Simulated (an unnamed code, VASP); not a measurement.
**One calculation of Na2S, two programs**

POSCAR

```
Na2S
1.0
    0.0613649017      3.2554324508      3.2554324508
    3.2554324508      0.0613649017      3.2554324508
    3.3167973525      3.3167973525      0.0000000000
S Na
1 2
Direct
    0.0000000000      0.0000000000      0.0000000000
    0.2472629763      0.2472629763      0.2527370237
    0.7527370237      0.7527370237      0.7472629763
```

Contents of INCAR.step1:

```
SYSTEM = Na2S
ALGO = Normal
EDIFF = 1E-4
ENCUT = 520
GGA = PE
ISMEAR = 0
LASPH = .TRUE.
LCHARG = .FALSE.
LREAL = .FALSE.
LWAVE = .TRUE.
NBANDS = 17
NELM = 100
PREC = Accurate
SIGMA = 0.01
```

The input INCAR.step2:

```
SYSTEM = Na2S
ALGO = Normal
EDIFF = 1E-6
ENCUT = 520
ISIF = 2
ISMEAR = 0
ISTART = 1
LASPH = .TRUE.
LCHARG = .FALSE.
LMIXTAU = .TRUE.
LREAL = .FALSE.
LWAVE = .FALSE.
METAGGA = R2SCAN
NBANDS = 17
NELM = 100
PREC = Accurate
SIGMA = 0.01
```

Contents of KPOINTS:

```
k-points
0
G
  8 8 8
  0 0 0
```

Input for the unnamed code:

```yaml
crystal:
  lattice:
    - [0.0613649017, 3.2554324508, 3.2554324508]
    - [3.2554324508, 0.0613649017, 3.2554324508]
    - [3.3167973525, 3.3167973525, 0.0]
  atoms:
    - { symbol: S, position: [0.0, 0.0, 0.0] }
    - { symbol: Na, position: [0.2472629763, 0.2472629763, 0.2527370237] }
    - { symbol: Na, position: [0.7527370237, 0.7527370237, 0.7472629763] }
kpoints:
  mp_grid: { grid: [8, 8, 8] }
  band_path:
    path:
      - [0.0, 0.0, 0.0]
      - [0.5, 0.0, 0.5]
      - [0.625, 0.25, 0.625]
      - [0.375, 0.375, 0.75]
      - [0.5, 0.5, 0.5]
      - [0.5, 0.25, 0.75]
    npoints: 1
hamiltonian:
  xc: r2scan
scf:
  occupations: { method: fixed }
  n_extra_bands: 4
output:
  forces: true
  stress: true
  eigenvalues: true
```

Change from the starting cell: shear_xy strain +3.8%.

Alike in both runs: task single point; functional r2SCAN; k mesh 8 × 8 × 8; no spin polarisation.

|  | VASP | unnamed code |
| --- | --- | --- |
| version | VASP 6.6.1 | unnamed code |
| potentials or method | VASP PAW PBE potentials, release 64 (S, Na_pv) | plane waves, PAW |
| plane-wave cutoff (eV) | 520 | 500 |
| occupations | gaussian, width 0.01 eV | fixed |
| valence electrons in the cell | 20 | 24 |

```csv
,VASP,unnamed code,unnamed code less VASP
gap on the k mesh at the Fermi level (eV),3.05,3.03,-0.024
pressure (GPa),-0.1,0.0,+0.12
largest component of the traceless stress (GPa),0.73,0.73,+0.004
```

The two sets of potentials don't hold the same shells in valence.

Caveats: the PAW data sets were made with another functional, which shifts forces and pressure a little (VASP). A k mesh can miss the band edges.

Run times:

- unnamed code: 3.9 s of wall time on 4 threads (processor not recorded), started by `dft run input.yaml --threads 4 --pin off --max-ram 3686MiB --backend cpu --events-out ev --progress --plain --runs-dir out`.

Each time is that of a single run on a host shared with other jobs, which can slow it. A time includes anything else that the run computed. The unnamed code was a development build.
